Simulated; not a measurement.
## Ni, diamond: geometry optimisation

The calculation used DFT, revPBE, plane waves (420 eV) with PAW, scalar-relativistic. The PAW files were generated under PBE, with cores re-solved for the functional.

k-point mesh 11×11×11, Fermi-Dirac smearing 0.05 eV, starting moments 0.80 ×2 μB. Cell and atoms relax.

Starting structure:

```yaml
crystal:
  lattice:
    - [0.0, 2.4534603088, 2.4534603088]
    - [2.4534603088, 0.0, 2.4534603088]
    - [2.4534603088, 2.4534603088, 0.0]
  atoms:
    - { symbol: Ni, position: [0.125, 0.125, 0.125], spin: 0.8 }
    - { symbol: Ni, position: [0.875, 0.875, 0.875], spin: 0.8 }
hamiltonian:
  xc: revpbe
  pseudopotentials:
    kind: paw
    paw:
      Ni: "pseudopotentials/Ni.paw"
basis:
  ecutwfc: 420
  fft_grid_basis: typed
kpoints:
  mp_grid: { grid: [11, 11, 11], shift: [0, 0, 0] }
magnetization:
  spin_polarized: true
scf:
  occupations: { method: fermi_dirac, width: 0.05 }
relax:
  max_steps: 60
  f_tol: 0.01
  cell: {}
```

Q: What cell does the relaxation end in?

A: Fd-3m (spin ignored) with a = 5.146 Å; 17.03 Å³ per atom against 14.77 at the start (15.3 %).

Q: How much energy does the relaxation gain?

A: 102.8 meV per atom.

Q: Which magnetic state does it end in?

A: ferromagnetic, net 0.81 μB per atom; moments 0.85 ×2 μB.

Run time: the revPBE relaxation behind this (2 atoms in its input) took 19 s (wall time) on 2 threads of Arm Neoverse V1. The host was shared, so the time is rough. The program was a development build.
